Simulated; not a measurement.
Energy, volume and coordination in Cd₄S₃

All numbers below come from DFT PBE, scalar-relativistic, plane waves, PAW. All cells share a 420 eV cutoff and Γ-centred k meshes spaced about 0.3 Å⁻¹ or finer (0.25 for metals, 2π included). No spin polarisation.

These are static total energies at zero pressure. Rows are sorted by volume; energies count from the lowest form computed. Coordination counts S atoms around Cd (those within 1.25 times the shortest such distance or 1.15 times the sum of covalent radii; a plus sign parts nearer from farther groups; a slash parts the counts of unlike sites).

```
row   form    source  atoms  coordination  V (Å³/atom)  gap on mesh (eV)  ΔE (meV/atom)
  1   R-3m  invented      7        Cd 3/6         21.6                 0             11
  2  P-3m1  invented      7        Cd 3/6         21.8                 0            105
  3    R3m  invented      7      Cd 2+2/6         22.7              0.48              ?
  4  P-43m  invented      7          Cd 3         24.8              0.60             46
  5   P3m1  invented      7    Cd 1+1/3/4         26.4              0.05              0
```

The cell of row 3:

Space group R3m:H (No. 160). a = 7.591 Å, b = 7.591 Å, c = 9.564 Å, α = 90.00°, β = 90.00°, γ = 120.00°
```tsv
atom	site	symmetry	x	y	z
Cd	9b	.m	0.1280	0.8720	0.0723
Cd	3a	3m	0.3333	0.6667	0.3425
S	9b	.m	0.4985	0.5015	0.1664
```

Q: How far above the lowest form does the open row lie?

A: 76 meV/atom, which puts it above row 4 and below row 2. Counting S atoms around Cd, row 3 has Cd 2+2/6 and the lowest form (row 5) has Cd 1+1/3/4.

An observed structure of this formula, if there is one, may be missing.

Kohn–Sham gaps at this level usually fall short of measured ones. The zero gap of R-3m may come from the functional, which often closes small gaps, or the cell may be a true semimetal. Cells relaxed within their symmetry can be saddle points. Some types were kept out of the candidates beforehand, so the set may lack a known form.

Neither density nor the number of S neighbours orders these energies: the most open cell, P3m1, is lowest, yet the densest, R-3m, lies only 11 meV/atom above it. That margin is too small for a firm ranking, and pressure would favour R-3m.

With sulfur as sulfide and cadmium as Cd²⁺, the formula leaves one electron pair over, which should enter Cd 5s-derived states and favour Cd–Cd bonding. The R3m coordinates fit this picture: the Cd atoms on 9b form triangles with edges close to the contacts in cadmium metal, while the Cd on 3a sits among six S atoms like an ordinary cation. A pair shared over each triangle would probably account for the 0.48 eV gap. Such pairing doesn't by itself secure a low energy, since R3m lies 76 meV/atom above P3m1, whose gap is nearly closed.

The ranking compares forms of one composition only and leaves open whether any of them would survive against separation into CdS and cadmium metal.

Run times: 10 of the runs behind this (inputs of 7 atoms; 1 unconverged or failed) lasted 12 s to 5.4 min of wall time each (median 72 s), on one thread of Arm Neoverse V2. Launch command: `dft run input.yaml --threads 1 --pin off --max-ram 2560MiB --backend cpu --events-out ev --progress --plain --runs-dir out`. The hosts were shared, so the times are rough. The program was a development build.
